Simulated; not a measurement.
The elements of this relaxed trial crystal are hidden behind letters.

```
lattice vectors (Å)
  -2.0275    2.3693    3.1279
   2.0275   -2.3693    3.1279
   2.0275    2.3693   -3.1279
fractional positions
X 0.7511 0.7511 0.0000
X 0.2489 0.2489 0.0000
Z 0.5000 0.0000 0.5000
```

Computed with DFT PBE, scalar-relativistic, plane waves, PAW. The final run on the 3-atom cell used 420 eV, a Γ-centred 16×16×16 mesh, 0.10 eV smearing and no spin polarisation.

```
Space group                                 : Immm (No. 71)
Conventional cell                           : a = 4.055 Å, b = 4.739 Å, c = 6.256 Å
Volume per atom                             : 20.03 Å³
Density                                     : 5.93 g/cm³
Formation energy                            : −0.68 eV/atom
Gap on the 16×16×16 mesh of the 3-atom cell : 0 eV (a metal)
```

Energies are uncorrected and count from the elements' standard states at the same level.

Task: X is a d-block element of period 5 and Z is a p-block element of period 3. Which elements are they?

Result: X = Zr, Z = S, so the formula is Zr2S. Density times volume gives a mean mass of 5.93 × 20.03/1.6605 = 71.5 u per atom, and this set has 71.5 u. Among the elements that the hints allow, noble gases aside, only these give it. Zr has 2 S at 2.56 Å, 2 S at 2.84 Å and 6 Zr at 3.11–3.14 Å; S is surrounded by 4 Zr at 2.56 Å and 4 Zr at 2.84 Å.

Symmetry constrained the relaxation, so the result can be a saddle point. Another cell of Zr2S relaxed alike, in P-3m1, lies 0.42 eV/atom lower, so this cell isn't the stable form at this level.

Wall time of the runs with 3 atoms in the input, where recorded: PBE single point (2 runs), 3.3 to 12 s each; PBE cell relaxation (3 runs), 35 s to 4.6 min each. They ran on one thread of Arm Neoverse V2. Launch command: `dft run input.yaml --threads 1 --pin off --max-ram 2560MiB --backend cpu --events-out ev --progress --plain --runs-dir out`. Each time covers all that its run computed. The hosts were shared, and the program was a development build.
